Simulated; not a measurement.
**ScPt3 in the AuCu3-type structure**

Level of theory: DFT, PBE, scalar-relativistic, no spin polarisation; plane waves to 420 eV with PAW datasets, 8×8×8 k-mesh, Gaussian smearing of 0.05 eV. The datasets are the program's generated set soft_2.

```
CELL_PARAMETERS angstrom
4.00641 0.00000 0.00000
0.00000 4.00641 0.00000
0.00000 0.00000 4.00641
ATOMIC_POSITIONS crystal
Sc 0.00000 0.00000 0.00000
Pt 0.00000 0.50000 0.50000
Pt 0.50000 0.50000 0.00000
Pt 0.50000 0.00000 0.50000
```

The start was a prototype's sites filled with these elements; the Crystallography Open Database holds the compound in this structure.

The cell is relaxed to zero pressure at this level.

The cell has space group Pm-3m (read at 0.01 Å). In it the stress is -0.01, -0.01, -0.01, 0.00, 0.00, 0.00 GPa and the largest force component 0.000 eV/Å. Each change below starts from this cell, without further relaxation. Stress is in GPa, positive in compression, in the order xx, yy, zz, yz, xz, xy; energies are counted from the cell above and are free energies with the smearing's entropy, which match forces and stress in a metal.

Question: What happens when atom 4 (Pt) is moved by 0.05 Å along x?

Answer: The energy changes by 11.1 meV per cell, and the force on it along the shift is -0.446 eV/Å (−F/u = 8.93 eV/Å²). Stress: 0.11, 0.14, 0.07, 0.00, 0.00, 0.00.
| atom | Fx (eV/Å) | Fy | Fz |
| --- | --- | --- | --- |
| Sc1 | 0.164 | 0.000 | 0.000 |
| Pt2 | 0.284 | 0.000 | 0.000 |
| Pt3 | -0.002 | 0.000 | 0.000 |
| Pt4 | -0.446 | 0.000 | 0.000 |
In a harmonic crystal the energy would rise by −½F·u = ½ × 8.93 × 0.05² eV = 11.2 meV, which matches.

Question: What happens when atom 2 (Pt) is moved by 0.20 Å along x?

Answer: The energy changes by 233.0 meV per cell, and the force on it along the shift is -2.334 eV/Å (−F/u = 11.67 eV/Å²). Stress: 2.90, 2.56, 2.56, 0.00, 0.00, 0.00.
```tsv
atom	Fx (eV/Å)	Fy	Fz
Sc1	0.056	0.000	0.000
Pt2	-2.334	0.000	0.000
Pt3	1.139	0.000	0.000
Pt4	1.139	0.000	0.000
```
In a harmonic crystal the energy would rise by −½F·u = ½ × 11.67 × 0.20² eV = 233.4 meV, which matches.

Question: What stress follows from an engineering strain of 1 % in xy, atoms carried along?

Answer: 0.02, 0.02, -0.02, 0.00, 0.00, -1.03 GPa; the energy changes by 2.1 meV per cell.
The change of the stress over the strain gives a clamped-atom stiffness of about 103 GPa for this component.
In a harmonic crystal the energy would rise by V(½Cε² − σ₀ε), with σ₀ the stress of the unstrained cell, = 2.1 meV, which matches.

Question: What stress follows from an engineering strain of 3 % in xy, atoms carried along?

Answer: 0.33, 0.33, -0.07, 0.00, 0.00, -3.23 GPa; the energy changes by 19.0 meV per cell.
The change of the stress over the strain gives a clamped-atom stiffness of about 108 GPa for this component.
In a harmonic crystal the energy would rise by V(½Cε² − σ₀ε), with σ₀ the stress of the unstrained cell, = 19.4 meV, which matches.

Question: All atoms and the cell are disturbed at random:
```xyz
4
Lattice="3.9508 0.0515 -0.0747 0.0515 4.0009 -0.0140 -0.0747 -0.0140 4.0472" Properties=species:S:1:pos:R:3 pbc="T T T"
Sc   -0.0533    0.0013   -0.0595
Pt   -0.0791    1.9562    1.9783
Pt    2.0710    2.0556   -0.0097
Pt    1.9891    0.0253    2.0494
```
Give the energy change, the stress and the forces.

Answer: 283.5 meV per cell; stress 5.97, 3.20, 3.12, 0.46, 6.05, -2.60 GPa.
| atom | Fx (eV/Å) | Fy | Fz |
| --- | --- | --- | --- |
| Sc1 | 0.933 | -0.084 | 0.621 |
| Pt2 | 1.654 | 0.274 | 0.708 |
| Pt3 | -1.417 | -0.144 | -0.604 |
| Pt4 | -1.170 | -0.047 | -0.724 |

Question: All atoms and the cell are disturbed at random:
```
CELL_PARAMETERS angstrom
4.03306 -0.01804 0.00502
-0.01804 4.00285 -0.00457
0.00502 -0.00457 4.02530
ATOMIC_POSITIONS crystal
Sc 0.99335 0.00252 0.00068
Pt 0.00730 0.49170 0.50855
Pt 0.50753 0.50037 0.99141
Pt 0.49183 0.00541 0.49936
```
Give the energy change, the stress and the forces.

Answer: 51.4 meV per cell; stress -1.69, -0.94, -1.81, 0.24, -0.28, 0.56 GPa.
```tsv
atom	Fx (eV/Å)	Fy	Fz
Sc1	0.172	-0.146	0.075
Pt2	-0.328	0.419	-0.462
Pt3	-0.196	0.124	0.543
Pt4	0.351	-0.396	-0.156
```

Scalar-relativistic only: spin–orbit splittings of the heavy atoms' levels are missing. The relaxed cell is 4 % larger in volume than the cell of this structure in the Crystallography Open Database (15.45 Å³/atom, 1967).

Run times: 7 timed runs behind this (PBE single point; inputs of 4 atoms) took 5.6 to 24 s of wall time each (median 17 s), on 2 threads of Arm Neoverse V1. Launch command: `dft run input.yaml --threads 2 --pin off --max-ram 2662MiB --backend cpu --events-out ev --progress --plain --runs-dir out`. The hosts were shared with other jobs. The program was a development build.
